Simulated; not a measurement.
# A substitution in LaPd3

Computed with an electronic-structure code (plane waves, PAW, 420 eV cutoff): PBE, scalar-relativistic, spin polarisation where moments were expected, Gaussian smearing of 0.05 eV.

LaPd3 was relaxed to zero pressure in the AuCu3-type structure.

Symmetry: Pm-3m, No. 221, cubic system. Conventional cell: a = 4.230 Å, b = 4.230 Å, c = 4.230 Å, α = 90.00°, β = 90.00°, γ = 90.00°. La (site symmetry m-3m) is surrounded by 12 Pd at 2.99 Å. Pd (site symmetry 4/mmm) has 4 La at 2.99 Å and 8 Pd at 2.99 Å as nearest neighbours. Neighbours are those within 15 % of a site's shortest distance, so a longer bond may be listed from one end only.

Results for LaPd3: a (Å) 4.230, V (Å³/atom) 18.92, shortest unlike bond (Å) 2.99, gap (eV) metal, B0 (GPa) 109, E_f (eV/atom) -0.80.

Problem. All La is replaced by Sc and the cell relaxed again in the same space group. What comes out?

Solution. ScPd3: a (Å) 4.006, V (Å³/atom) 16.07, shortest unlike bond (Å) 2.83, gap (eV) metal, B0 (GPa) 146, E_f (eV/atom) -0.85.

The volume changes by −15.0 %, or −5.3 % in mean length, and the shortest unlike bond by -0.16 Å. The bulk modulus goes from 109.0 to 145.9 GPa, as V^−1.8: with like bonding the larger cell is the softer. The formation energy moves by -0.05 eV/atom, so ScPd3 is the more strongly bound against its own elements.

Spin–orbit coupling is left out, which matters for the heaviest elements here. E_f is the formation energy from the elements run alike, at 0 K, without zero-point energy; it is good to about 0.01 eV/atom as a calculation.

All runs used the PAW datasets of the set soft_2.

Time and hardware: 16 of the runs behind this (PBE single point; inputs of 4 atoms) took 2 to 35 s of wall time each (median 4.8 s), on 2 threads of Arm Neoverse N1 or Arm Neoverse V1. Launch command: `dft run input.yaml --threads 2 --pin off --max-ram 2662MiB --backend cpu --events-out ev --progress --plain --runs-dir out`. The hosts were shared with other jobs. The program was a development build.
